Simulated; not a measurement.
# AlCu: strong compression

The task here is to estimate one member of a computed series from the others.

Program: an electronic-structure code. Level of theory: DFT PBE, with the methods named in each step. These are calculated values, not measurements.

### Starting point

It takes space group Pm-3m (No. 221, cubic). The conventional cell has a = 2.909 Å, b = 2.909 Å, c = 2.909 Å, α = 90.00°, β = 90.00°, γ = 90.00°. Cu (site symmetry m-3m) is surrounded by 8 Al at 2.52 Å. Al (site symmetry m-3m) is surrounded by 8 Cu at 2.52 Å.

Structure file:

```cif
data_structure
_symmetry_space_group_name_H-M 'Pm-3m'
_symmetry_Int_Tables_number 221
_cell_length_a 2.9087
_cell_length_b 2.9087
_cell_length_c 2.9087
_cell_angle_alpha 90.000
_cell_angle_beta 90.000
_cell_angle_gamma 90.000
_cell_volume 24.61
loop_
_atom_site_label
_atom_site_type_symbol
_atom_site_symmetry_multiplicity
_atom_site_Wyckoff_symbol
_atom_site_fract_x
_atom_site_fract_y
_atom_site_fract_z
_atom_site_occupancy
Cu1 Cu 1 a 0.00000 0.00000 0.00000 1
Al1 Al 1 b 0.50000 0.50000 0.50000 1
```

The file gives the conventional cell by its symmetry; the runs use the cell typed in the input.

Whether this phase is the stable one at these pressures isn't tested.

Atoms are numbered in the order of the input: Cu1, Al2.

The first run:

The input, input.yaml:

```yaml
crystal:
  lattice:
    - [2.9086812967, 0.0, 0.0]
    - [0.0, 2.9086812967, 0.0]
    - [0.0, 0.0, 2.9086812967]
  atoms:
    - { symbol: Cu, position: [0.0, 0.0, 0.0] }
    - { symbol: Al, position: [0.5, 0.5, 0.5] }
kpoints:
  mp_grid: { grid: [13, 13, 13] }
scf:
  occupations: { method: fermi_dirac, width: 0.08 }
hamiltonian:
  xc: pbe
  pseudopotentials: { kind: paw }
output:
  forces: true
  stress: true
relax:
  f_tol: 0.005
  max_steps: 40
  cell: {}
```

The run is started by

```bash
> dft run input.yaml --threads 1 --pin off --max-ram 2048MiB --backend cpu --events-out ev --progress --plain --runs-dir out
```

Among the steps run: Cell relaxed at zero pressure, PAW; Volume scaled by 1, PAW; Volume scaled by 0.94, PAW; Volume scaled by 0.88, PAW; Volume scaled by 0.8, PAW; Volume scaled by 0.72, PAW; Volume scaled by 0.64, PAW; Volume scaled by 0.55, PAW; Volume scaled by 0.55, PAW (level accurate).

One of the session's tables, all rows but one given; the rest of the session is left out.

```
              method  volume over the first  volume (Å³/atom)  pressure (GPa)
                 PAW                      1            13.383            0.05
                 PAW                   0.94            12.580            8.35
                 PAW                   0.88            11.777           20.05
                 PAW                    0.8            10.706           43.35
                 PAW                   0.72             9.636           80.51
                 PAW                   0.64             8.565          141.80
                 PAW                   0.55             7.361          264.27
PAW (level accurate)                   0.55                 ?               ?
```

Q: Estimate the row for PAW (level accurate), 0.55 from the others.

As computed: volume (Å³/atom): 7.361; pressure (GPa): 264.04.

Run times: 9 timed runs behind this (inputs of 2 atoms) took 1.7 to 6.4 s of wall time each (median 2 s), on one thread of Arm Neoverse V2. The hosts were shared, and the program was a development build.
